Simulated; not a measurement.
## Structure optimisation: caesium, beta-Sn type

Theory: DFT, BLYP, plane waves (420 eV) with PAW, scalar-relativistic. (PAW data from PBE, frozen cores regenerated.)

k-point mesh 7×7×5, Fermi-Dirac smearing 0.1 eV, no spin polarisation. Cell and atoms relax.

Starting structure:

```yaml
crystal:
  lattice:
    - [-4.7356019808, 4.7356019808, 2.5856386815]
    - [4.7356019808, -4.7356019808, 2.5856386815]
    - [4.7356019808, 4.7356019808, -2.5856386815]
  atoms:
    - { symbol: Cs, position: [0.0, 0.0, 0.0] }
    - { symbol: Cs, position: [0.75, 0.25, 0.5] }
hamiltonian:
  xc: blyp
  pseudopotentials:
    kind: paw
    paw:
      Cs: "pseudopotentials/Cs.paw"
basis:
  ecutwfc: 420
  fft_grid_basis: typed
kpoints:
  mp_grid: { grid: [7, 7, 5], shift: [0, 0, 0] }
magnetization:
  spin_polarized: false
scf:
  occupations: { method: fermi_dirac, width: 0.1 }
relax:
  max_steps: 60
  f_tol: 0.01
  cell: {}
output:
  write_density: true
  write_potential: true
  elf: true
  volumetric_format: npy
```

Q: The pressure at the start is 0.3 GPa. By how much does the volume change?

A: From 115.97 to 137.15 Å³ per atom, 18.3 %. The final cell has a = 5.352 Å, b = 14.238 Å, c = 7.644 Å, β = 109.62°.

The cell has left the beta-Sn structure type; it ends in C2/c.

Q: How much energy does the relaxation gain?

A: 15.8 meV per atom.

Path of the relaxation (the plane waves are chosen anew near the end, which can shift the energy a little):

```
step  E − E(final) (meV/atom)  V (Å³/atom)  P (GPa)  max force (eV/Å)
   0                    15.81      115.971     0.27             0.000
   1                    13.60      117.310     0.24             0.000
   2                     0.98      131.655     0.04             0.001
   3                     0.14      137.154    -0.01             0.001
   4                     0.00      137.154     0.00             0.001
```

The k-point mesh keeps fewer symmetry operations than the starting structure has, so the cell can leave it.

Cost: the BLYP relaxation behind this (2 atoms in its input) needed 48 s of wall time on 2 threads (processor not recorded). The program was a development build.
